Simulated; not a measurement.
**PbCSNCl: 37Cl NMR of the central transition**

Cell: a measured structure from the Crystallography Open Database (COD) whose atoms were relaxed with PBE, the cell held.

Space group Pnma (No. 62); a = 10.1660, b = 4.2550, c = 9.5890 Å.

```
site  Wyckoff  site symmetry       x       y       z
  Pb       4c            .m.  0.1928  0.7500  0.0784
   C       4c            .m.  0.9810  0.2500  0.3595
   S       4c            .m.  0.1354  0.2500  0.3098
   N       4c            .m.  0.8700  0.2500  0.3961
  Cl       4c            .m.  0.9025  0.7500  0.1043
```

One atom of each set is listed.

All values are calculated (DFT, PBE, plane waves and PAW (field gradients read without the response of the frozen cores, which leaves them typically 4 to 6 % off), scalar-relativistic, 420 eV cutoff, Γ-centred 3×7×3 k-points, Fermi–Dirac smearing 0.02 eV), not measured.

37Cl has I = 3/2 and Q = -63.93 mb (Pyykkö 2018); at 7.05 T its Larmor frequency is ν₀ = 24.5 MHz. Only the quadrupole interaction is simulated: positions count from each site's isotropic chemical shift, and shift anisotropy, dipolar and J coupling are left out.

**Question.** Simulate the second-order pattern (static powder, Gaussian broadening 6 kHz) of site Cl (4 Pb at 2.92–3.71 Å, 2 C at 3.34 Å).

**Answer.** The calculation gives C_Q = 5.01 MHz and η = 0.41, so ν_Q = 2.50 MHz and the centre of gravity lies at -1103 ppm (-27.0 kHz).

(offset (kHz), height): (-130.6, 0), (-121.8, 15), (-113.0, 43), (-104.2, 46), (-95.4, 49), (-86.5, 53), (-77.7, 58), (-68.9, 64), (-60.1, 76), (-51.2, 100), (-42.4, 84), (-33.6, 71), (-24.8, 66), (-16.0, 64), (-7.1, 63), (1.7, 60), (10.5, 53), (19.3, 61), (28.1, 82), (37.0, 92), (45.8, 51), (54.6, 42), (63.4, 14), (72.2, 0)

Without spin–orbit coupling the gradients at and beside Pb can be off by some per cent, at some sites by more.

The run behind this (20 atoms in its input) needed 64 s of wall time on one thread of Arm Neoverse V1. Command: `dft run input.yaml --threads 1 --pin off --max-ram 3072MiB --backend cpu --events-out ev --progress --plain --runs-dir out`. The host was shared with other jobs. The program was a development build.
